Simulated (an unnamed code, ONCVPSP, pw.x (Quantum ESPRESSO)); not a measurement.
beryllium (Be): does the ONCV potential hold in the solid?

beryllium, optimised norm-conserving Vanderbilt (ONCV), made with ONCVPSP 4.0.1 (PBE, scalar-relativistic). Core none, reference 1s2 2s2. Waves: 1s+2s: rc 0.90 bohr, ncon 4, nbas 9, qcut 12.1 1/bohr, 2 projectors; p scattering state at 0.43 Ha: rc 0.90 bohr, ncon 3, nbas 8, qcut 8.8 1/bohr, local. Local part: the p channel. Core correction: none.

Atomic tests: cutoffs needed: 61 Ha and 71 Ha (the cutoffs (Ha) at which the residual kinetic energy of the hardest occupied pseudo-wave falls to 1 and 0.1 mHa per electron); ghost test: no bound ghost flagged; no localised positive-energy state flagged; largest excitation error: +5.4 meV (all-electron minus pseudo) for 1s2 2s0, out of 4 test configurations.

Crystal test: bcc Be in pw.x 7.5, no spin, 18³ k-points, Fermi–Dirac smearing 0.01 Ry, cutoffs 165/660 Ry. The reference is all-electron LAPW (unnamed code) with the same functional, mesh and smearing; V0 and B0 come from Birch–Murnaghan fits to the pressures at five volumes. Errors are pseudo minus all-electron; Δ is the rms difference of the E(V) curves that follow from these fits, minima aligned, over ±6 % about the mean V0. Mesh and smearing are coarse, so the numbers serve the comparison and aren't converged zero-temperature values; the lattice is a test structure that the element need not adopt.

All-electron: a0 = 2.501 Å (V0 = 7.82 Å³/atom), B0 = 122.0 GPa.

**Question.** How far does the potential miss the all-electron equation of state?

**Answer.** mean pressure error (GPa): +0.42; a0 (Å): 2.504; a0 error (%): +0.11; B0 error (%): +0.1; Δ (meV/atom): 0.7.

```tsv
V (Å³/atom)	P all-electron (GPa)	P pseudo (GPa)
7.430	6.89	7.40
7.625	3.27	3.73
7.821	0.04	0.45
8.017	-2.85	-2.47
8.212	-5.43	-5.09
```

**Question.** At the middle volume, how do free energy and pressure move when the wave cutoff is lowered (ecutrho kept at four times it)?

**Answer.**

```
cutoff (Ry)  shift of F (meV/atom)  shift of P (GPa)
         74                +3974.2           -275.60
         99                 +583.3            -67.98
        132                  +16.4             -4.15
```

Input at the middle volume:

```
&control
  calculation='scf', prefix='x', pseudo_dir='./', outdir='./tmp', tstress=.true., disk_io='none'
/
&system
  ibrav=0, nat=1, ntyp=1, ecutwfc=165, ecutrho=660, nbnd=9,
  occupations='smearing', smearing='fd', degauss=0.01
/
&electrons
  conv_thr=1e-09, mixing_beta=0.4, electron_maxstep=70
/
ATOMIC_SPECIES
Be 1.0 Be.UPF
CELL_PARAMETERS angstrom
  -1.25045317 1.25045317 1.25045317
  1.25045317 -1.25045317 1.25045317
  1.25045317 1.25045317 -1.25045317
ATOMIC_POSITIONS crystal
Be 0.0000 0.0000 0.0000
K_POINTS automatic
18 18 18 0 0 0
```

```bash
pw.x < Be.scf.in > Be.scf.out
```

Lines of the output:

```
Message from routine setup:
     using ibrav=0 with symmetry is DISCOURAGED, use correct ibrav instead
     lattice parameter (alat)  =       4.0929  a.u.
     unit-cell volume          =      52.7787 (a.u.)^3
     number of electrons       =         4.00
     number of Kohn-Sham states=            9
     kinetic-energy cutoff     =     165.0000  Ry
     charge density cutoff     =     660.0000  Ry
     scf convergence threshold =      1.0E-09
     Exchange-correlation= PBE
     number of k points=   195  Fermi-Dirac smearing, width (Ry)=  0.0100
     iteration #  1     ecut=   165.00 Ry     beta= 0.40
     total energy              =     -28.81747483 Ry
     estimated scf accuracy    <       0.00078446 Ry
     iteration #  2     ecut=   165.00 Ry     beta= 0.40
     total energy              =     -28.81740735 Ry
     estimated scf accuracy    <       0.00024684 Ry
     iteration #  3     ecut=   165.00 Ry     beta= 0.40
     total energy              =     -28.81742181 Ry
     estimated scf accuracy    <       0.00000040 Ry
     iteration #  4     ecut=   165.00 Ry     beta= 0.40
     total energy              =     -28.81742195 Ry
     estimated scf accuracy    <          5.0E-09 Ry
     iteration #  5     ecut=   165.00 Ry     beta= 0.40
     the Fermi energy is     9.6194 ev
!    total energy              =     -28.81742195 Ry
     estimated scf accuracy    <          8.4E-10 Ry
     smearing contrib. (-TS)   =      -0.00065089 Ry
     The total energy is F=E-TS. E is the sum of the following terms:
     one-electron contribution =     -16.27866703 Ry
     hartree contribution      =       5.18681166 Ry
     xc contribution           =      -5.40426617 Ry
     ewald contribution        =     -12.32064952 Ry
     convergence has been achieved in   5 iterations
          total   stress  (Ry/bohr**3)                   (kbar)     P=        4.53
     Message from routine punch:
     Nothing written, as per user request (disk_io='none')
```

The 8 pw.x runs together took about 2.4 min on one core of a shared server CPU.
